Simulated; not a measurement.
**A decomposition energy, worked out: BeZn3Se4**

Method: DFT PBE, scalar-relativistic, plane waves, PAW. Settings: cutoff 420 eV, Γ-centred meshes spaced at most about 0.3 Å⁻¹ (2π included), Gaussian smearing. No spin polarisation.

Formation energies are uncorrected and refer to the elements' standard structures at the same level.

These are static total energies at zero pressure. The reference form of Se is held partly by dispersion forces, which this level lacks.

A trial structure of BeZn3Se4 (reached from: Be and Zn ordered on zinc blende sites; relaxed: space group P-43m (No. 215), a = 5.592 Å) has a formation energy of -0.716 eV/atom. At its composition the lowest mixture among the elements and 3 reference phases computed alike (others may be missing) consists of these:

| phase | source | ΔE_f (eV/atom) |
| --- | --- | --- |
| BeSe (F-43m) | COD | -0.797 |
| ZnSe (F-43m) | Materials Project | -0.713 |

Problem. Write the balanced decomposition and find its energy per atom, per formula unit and per mole of formula units.

Solution. Balancing Be, Zn and Se gives BeZn3Se4 → BeSe + 3 ZnSe. The left side holds 8 atoms, and the products take 2/8 (BeSe) and 6/8 (ZnSe) of them. The mixture therefore lies at 2/8 × (-0.797) + 6/8 × (-0.713) = -0.734 eV/atom. The reaction energy is -0.734 − (-0.716) = -0.018 eV/atom. Times 8 atoms that is -0.144 eV per BeZn3Se4, and times 96.485 it is -14 kJ per mole of BeZn3Se4. Decomposition is downhill, so the trial structure is unstable against this mixture. A margin this small is within the errors of the functional.
